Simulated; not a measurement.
A sheet of Y₂CF₂ under strain

A free-standing layer, 5 atoms in a cell of 3.554 × 3.554 Å at 120° (terminated MXene, fcc type), 5.09 Å between its outer nuclei, built from a prototype, its stability not tested in these runs. The program: PBE+D3(BJ), PAW, 420 eV, 9×9×1 mesh. It is strained by x per cent equally along both axes, atoms relaxed; y is the tensile stress along x per length. The small cell can't ripple, as a free sheet would under compression.

```tsv
x (%)	y (N/m)
-4.0	-8.45
-2.0	?
0.0	0.00
2.0	3.43
4.0	6.36
7.0	9.92
```

Task: Fit y = c1 x + c2 x² to the other rows, give the stiffness, and predict the missing row.

Result: Least squares on the rows shown. y = 1.855 x − 0.06309 x². The stiffness C11 + C12 is 100 c1 = 186 N/m, and the parabola would peak at x = 15 %, far outside the rows, so that is no strength. At x = -2.0 the fit asked for gives -3.96 N/m. The run gave -3.94 N/m, so the fit is 0.02 N/m too low, within the rms miss on the fitted rows (0.03 N/m).

Wall time of the runs with 5 atoms in the input, where recorded: PBE+D3(BJ) relaxation (5 runs), 51 to 66 s each; PBE+D3(BJ) cell relaxation, 58 s. They ran on one thread (processor not recorded). This isn't a like-for-like benchmark. The program was a development build.
